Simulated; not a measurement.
## Bi, dhcp: geometry optimisation

Computed with an electronic-structure code, DFT, PBE, plane waves (420 eV) with PAW, scalar-relativistic.

k-point mesh 10×10×3, Fermi-Dirac smearing 0.1 eV, no spin polarisation. Cell and atoms relax.

Starting structure:

```
CELL_PARAMETERS angstrom
3.55798 0.00000 0.00000
-1.77899 3.08130 0.00000
0.00000 0.00000 11.62037
ATOMIC_POSITIONS crystal
Bi 0.00000 0.00000 0.00000
Bi 0.00000 0.00000 0.50000
Bi 0.33333 0.66667 0.25000
Bi 0.66667 0.33333 0.75000
```

Question: What cell does the relaxation end in?

Answer: P6_3/mmc with a = 3.525 Å, c = 11.789 Å (c/a = 3.344); 31.72 Å³ per atom against 31.85 at the start (-0.4 %).

Question: How much energy does the relaxation gain?

Answer: 2.1 meV per atom.

Path of the relaxation (the plane waves are chosen anew near the end, which can shift the energy a little):

```tsv
step	E − E(final) (meV/atom)	V (Å³/atom)	P (GPa)	max force (eV/Å)
0	2.07	31.849	-0.25	0.000
1	0.19	31.633	0.13	0.000
2	0.02	31.784	-0.09	0.000
3	-0.03	31.719	0.01	0.000
4	0.00	31.719	0.01	0.000
```

Cost: the PBE relaxation behind this (4 atoms in its input) needed 37 s of wall time on one thread of Intel Xeon Platinum 8259CL (Skylake/Cascade Lake). Command: `dft run input.yaml --threads 1 --pin off --max-ram 3584MiB --backend cpu --events-out ev --progress --plain --runs-dir out`. The host was shared, and the program was a development build.
